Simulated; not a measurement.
# PdSb (zincblende structure)

The computed numbers are results of PBEsol, scalar-relativistic (no spin polarisation) in a plane-wave PAW code at 420 eV, 10×10×10 k-mesh, Gaussian smearing of 0.05 eV. The datasets are the program's generated set soft_2.

Space group F-43m (No. 216). a = 5.916 Å, b = 5.916 Å, c = 5.916 Å, α = 90.00°, β = 90.00°, γ = 90.00°
```csv
atom,site,symmetry,x,y,z
Pd,4a,-43m,0.0000,0.0000,0.0000
Sb,4d,-43m,0.2500,0.2500,0.7500
```

This is a trial structure; measured cells of the compound in the Crystallography Open Database are in space group P63/mmc.

The cell is relaxed to zero pressure at this level.

The run used a cell of 2 atoms; the mesh refers to it.

```
Volume                               : 25.88 Å³/atom
Band gap                             : zero (metallic)
Density of states at the Fermi level : 0.73 states/(eV·atom)
Bulk modulus (Birch–Murnaghan)       : 84 GPa
Pressure derivative B0′              : 4.9
```

(1) Fill in the formation energy from the elements (0 K, uncorrected) (PBEsol).

Answer:

(1) 0.01 eV/atom.

The calculation's cell holds 33 valence electrons, an odd number. Without magnetic order each band takes two, so one stays part-filled and the crystal must be a metal. (Only strong correlation, outside this picture, could make a Mott insulator of it.)

These numbers lack spin–orbit coupling. Spin polarisation wasn't tried.

Timing: 5 of the runs behind this (PBEsol single point; inputs of 2 atoms) took 1.9 to 11 s of wall time each (median 2.1 s), on 4 threads (processor not recorded). Launch command: `dft run input.yaml --threads 4 --pin off --max-ram 4096MiB --backend cpu --events-out ev --progress --plain --runs-dir out`. The program was a development build.
